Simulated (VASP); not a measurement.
# P₂: screened Coulomb integrals of an active space by constrained RPA

P₂, molecule in box, 2 atoms in the cell. PBE, constrained RPA for the effective Coulomb interaction; PAW potentials P_GW (PBE set).

Room added around the molecule (Å): 8; Target states: HOMO-2 to LUMO+1; Empty bands asked for: 190; Cutoff of the response function (eV): 80.

## Input

INCAR.step1:
```
SYSTEM = P
ENCUT = 350
PREC = Accurate
ISMEAR = -1
SIGMA = 0.02
LASPH = .True.
EDIFF = 1E-7
GGA = PE
ALGO = Normal
NELM = 150
LWAVE = .True.
LCHARG = .False.
```

INCAR.step2, as INCAR.step1 but for:
```
- NELM = 150
+ NELM = 40
+ NELMIN = 12
+ NBANDS = 195
+ LOPTICS = .True.
```

INCAR.step3:
```
  ENCUT = 350
  PREC = Accurate
  ISMEAR = -1
  SIGMA = 0.02
  LASPH = True
  GGA = PE
  ALGO = CRPA
  NBANDS = 196
  ENCUTGW = 80
  PRECFOCK = Fast
  LOCALIZED_BASIS = BLOCH
  LWAVE = False
  LCHARG = False
  NCRPA_BANDS = 3 4 5 6 7
  NTARGET_STATES = 3 4 5 6 7
```

KPOINTS:
```
k-points
0
Gamma
  1 1 1
```

POSCAR:
```
P
1.0
    8.0000000000      0.0000000000      0.0000000000
    0.0000000000      8.0000000000      0.0000000000
    0.0000000000      0.0000000000      9.8900000000
P
2
Direct
    0.5000000000      0.5000000000      0.4042770400
    0.5000000000      0.5000000000      0.5957229600
```

Commands (each step's output is kept before the next begins):
```
cat potpaw_PBE.64/P_GW/POTCAR > POTCAR
cp INCAR.step1 INCAR
mpirun -np 4 vasp_std > vasp.out
cp INCAR.step2 INCAR
mpirun -np 4 vasp_std > vasp.out
cp INCAR.step3 INCAR
mpirun -np 4 vasp_std > vasp.out
```

## Result

- Screened Coulomb integral, mean over all pairs of target states (eV): 7.04
- Bare Coulomb integral, mean over all pairs (eV): 8.73

Target levels:

| Band | Energy (eV) | Occupation |
|---|---|---|
| 3 | -6.57 | 1.00 |
| 4 | -6.48 | 1.00 |
| 5 | -6.48 | 1.00 |
| 6 | -2.78 | 0.00 |
| 7 | -2.78 | 0.00 |

Screened density-density integrals (eV):

| Band | 3 | 4 | 5 | 6 | 7 |
|---|---|---|---|---|---|
| 3 | 7.68 | 6.99 | 6.99 | 6.91 | 6.91 |
| 4 | 6.99 | 7.53 | 7.17 | 6.80 | 7.11 |
| 5 | 6.99 | 7.17 | 7.53 | 7.11 | 6.80 |
| 6 | 6.91 | 6.80 | 7.11 | 7.15 | 6.70 |
| 7 | 6.91 | 7.11 | 6.80 | 6.70 | 7.15 |

Screened exchange integrals (eV):

| Band | 3 | 4 | 5 | 6 | 7 |
|---|---|---|---|---|---|
| 3 | 7.68 | 0.28 | 0.28 | 0.41 | 0.41 |
| 4 | 0.28 | 7.53 | 0.47 | 0.31 | 1.31 |
| 5 | 0.28 | 0.47 | 7.53 | 1.31 | 0.31 |
| 6 | 0.41 | 0.31 | 1.31 | 7.15 | 0.33 |
| 7 | 0.41 | 1.31 | 0.31 | 0.33 | 7.15 |

Bare density-density integrals (eV):

| Band | 3 | 4 | 5 | 6 | 7 |
|---|---|---|---|---|---|
| 3 | 9.76 | 8.77 | 8.77 | 8.50 | 8.50 |
| 4 | 8.77 | 9.69 | 9.23 | 8.33 | 8.73 |
| 5 | 8.77 | 9.23 | 9.69 | 8.73 | 8.33 |
| 6 | 8.50 | 8.33 | 8.73 | 8.62 | 8.05 |
| 7 | 8.50 | 8.73 | 8.33 | 8.05 | 8.62 |

Limits: bands 4 and 5 have equal energies; bands 6 and 7 have equal energies, and equal levels are mixed arbitrarily, so single integrals with them aren't fixed.

VASP 6.6.1 took 30 s on 4 cores (Intel Xeon Platinum 8488C (Sapphire Rapids)), a shared host.
